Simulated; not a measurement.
# Formation energy of ZnPt3

```xyz
4
Lattice="3.8746 0.0000 0.0000 0.0000 3.8746 0.0000 0.0000 0.0000 3.8746" Properties=species:S:1:pos:R:3 pbc="T T T"
Zn    0.0000    0.0000    0.0000
Pt    0.0000    1.9373    1.9373
Pt    1.9373    0.0000    1.9373
Pt    1.9373    1.9373    0.0000
```

The cell comes from a relaxation on PAW files under the same functional, begun from a database entry that needn't be the ground state.

All numbers are PBEsol results (scalar-relativistic) from the program, with a Γ-centred 9×9×9 k mesh, Fermi–Dirac smearing of 0.05 eV, no spin polarisation. Methods: LAPW: all electrons, basis error target 0.5 meV/atom; PAW: frozen-core files, cutoff 420 eV.

The elements are taken as Pt fcc, Zn hcp, each relaxed on PAW files under the same functional and computed by the same method as the compound; zero-point and thermal terms are left out.

Spin–orbit coupling is left out, which matters for the heavy atoms. The PAW files were made under PBE.

(1) What is the formation energy by LAPW, and how far do the other methods lie from it?

(2) Give the LAPW value for one formula unit in kJ/mol.

Results:

(1) -0.320 eV/atom; PAW -0.5 meV/atom. The compound is bound against these elements; other compounds of the system weren't compared.

(2) -0.320 eV/atom × 4 atoms × 96.485 kJ/(mol·eV) = -123.5 kJ/mol, at zero temperature and without zero-point motion.

Of two timed runs behind this (inputs of 4 atoms), the shorter needed 3.4 s of wall time and the longer 1.7 min, on one thread of Intel Xeon Platinum 8488C (Sapphire Rapids). Launch command: `dft run input.yaml --threads 1 --pin off --max-ram 3072MiB --backend cpu --events-out ev --progress --plain --runs-dir out`. The hosts were shared with other jobs. The program was a development build.
